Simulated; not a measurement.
Si$_{4}$Ge: computed properties

Level of theory: DFT PBE, scalar-relativistic, plane waves, PAW.

Plane waves to 420 eV, a k mesh through Γ of 6×6×6 on the computed 10-atom cell and Gaussian smearing (0.02 eV); no spin polarisation.

The structure is relaxed at this level of theory with its symmetry kept, and needn't be the ground state of this composition.

```yaml
crystal:
  lattice:
    - [-4.36388, 4.36388, 2.76011]
    - [4.36388, -4.36388, 2.76011]
    - [4.36388, 4.36388, -2.76011]
  atoms:
    - { symbol: Si, position: [0.39310, 0.19657, 0.60027] }
    - { symbol: Si, position: [0.54283, 0.64310, 0.69653] }
    - { symbol: Si, position: [0.35690, 0.05343, 0.89973] }
    - { symbol: Si, position: [0.94657, 0.84630, 0.30347] }
    - { symbol: Si, position: [0.20717, 0.60690, 0.80347] }
    - { symbol: Si, position: [0.15370, 0.45717, 0.10027] }
    - { symbol: Si, position: [0.80343, 0.40370, 0.19653] }
    - { symbol: Si, position: [0.59630, 0.79283, 0.39973] }
    - { symbol: Ge, position: [0.00000, 0.00000, 0.00000] }
    - { symbol: Ge, position: [0.75000, 0.25000, 0.50000] }
```

```json
{
  "Space group": "I4_1/a (No. 88)",
  "Volume per atom": "21.02 Å³",
  "Formation energy from the elements' standard states (uncorrected)": "+0.008 eV/atom",
  "Kohn–Sham band gap": "0.59 eV, indirect from Γ to (0.414, 0.414, -0.414)",
  "Orbital (Löwdin) character of the top 1 eV of the valence band": "Si 3p 74 %, Ge 4p 22 %",
  "Orbital (Löwdin) character of the lowest 1 eV of the conduction band": "Si 3p 49 %, Si 3s 19 %, Ge 4s 10 %, Ge 4p 9 %, unprojected 13 %",
  "Electron masses at the edge by direction of the standard setting (m_e; one valley, along these axes only; no spin-orbit coupling)": "x: 0.20; y: 0.20; z: 0.89",
  "Hole masses at the edge by direction of the standard setting (m_e; one valley, along these axes only; no spin-orbit coupling)": "x: 0.37, 0.30, 0.10; y: 0.37, 0.30, 0.10; z: 0.23, 0.26, 0.13",
  "Bulk modulus": "83 GPa",
  "Its pressure derivative": "4.4",
  "Electronic dielectric constant xx, yy, zz (independent particles)": "14.4, 14.4, 14.4",
  "Bader charge by site (e)": "Si (8 in the cell) 0.06, Ge (2 in the cell) -0.25"
}
```

The cell was found from a proposed guess, not taken from experiment. Kohn–Sham gaps at this level usually fall short of measured ones. Löwdin shares on free-atom orbitals overweight diffuse shells in the empty bands.

Time and hardware: 4 of the runs behind this (inputs of 10 atoms) took 8 s to 5.5 min of wall time each, on one thread of AMD EPYC 9R45 (Zen 5). For example: PBE cell relaxation (2 runs), 8 to 25 s each; PBE single point, 2.6 min. Launch command: `dft run input.yaml --threads 1 --pin off --max-ram 2560MiB --backend cpu --events-out ev --progress --plain --runs-dir out`. This isn't a like-for-like benchmark. The hosts were shared, so the times are rough. The program was a development build.
